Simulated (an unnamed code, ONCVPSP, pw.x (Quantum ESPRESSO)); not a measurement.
pw.x on bcc Hf: one setting changed

Potential: optimised norm-conserving Vanderbilt (ONCV), ONCVPSP 4.0.1.1 (patched build), PBE; core [Kr] 4d10 4f14, reference 5s2 5p6 5d2 6s2; waves: 5s+6s: rc 1.85 bohr, ncon 5, nbas 9, qcut 7.6 1/bohr, 3 projectors, debl 0.8 Ha; 5p: rc 2.20 bohr, ncon 3, nbas 6, qcut 7.2 1/bohr, 2 projectors, debl 2 Ha; 5d: rc 2.15 bohr, ncon 3, nbas 6, qcut 5.2 1/bohr, 2 projectors, debl 1.5 Ha; f scattering state at 0.35 Ha: rc 2.15 bohr, ncon 3, nbas 7, qcut 5.8 1/bohr, 2 projectors, debl 3.9 Ha; local part: polynomial inside 1.20 bohr (lpopt 5, dvloc0 4 Ha); core correction: none.

The reference run (k-mesh 13³, cutoffs 60/240 Ry, Fermi–Dirac 0.01 Ry, mixing_beta 0.4, conv_thr 1e-9, no spin) gives 0.23 GPa at 22.374 Å³/atom, where all-electron LAPW gives 0.21 GPa. This run, with its own iteration cap, changes degauss to 0, a wrong or extreme entry chosen on purpose.

```
&control
  calculation='scf', prefix='x', pseudo_dir='./', outdir='./tmp', tstress=.true., disk_io='none'
/
&system
  ibrav=0, nat=1, ntyp=1, ecutwfc=60, ecutrho=240, nbnd=14,
  occupations='smearing', smearing='fd', degauss=0
/
&electrons
  conv_thr=1e-09, mixing_beta=0.4, electron_maxstep=70
/
ATOMIC_SPECIES
Hf 1.0 Hf.UPF
CELL_PARAMETERS angstrom
  -1.77512067 1.77512067 1.77512067
  1.77512067 -1.77512067 1.77512067
  1.77512067 1.77512067 -1.77512067
ATOMIC_POSITIONS crystal
Hf 0.0000 0.0000 0.0000
K_POINTS automatic
13 13 13 0 0 0
```

```bash
pw.x < Hf.scf.in > Hf.scf.out
```

Problem. How does the run end?

Solution. It stops with "set_occupations: smearing requires a value for gaussian broadening (degauss)".

```
Error in routine  set_occupations (1):
      smearing requires a value for gaussian broadening (degauss)
```

Run time: one of the runs behind this, made with ONCVPSP, needed 8.3 s (wall time) on one thread of Arm Neoverse N1. The command was `oncvpsp.x < Hf.dat > Hf.out`. The host was shared with other jobs, which can slow a run. The version of Quantum ESPRESSO was 7.5.
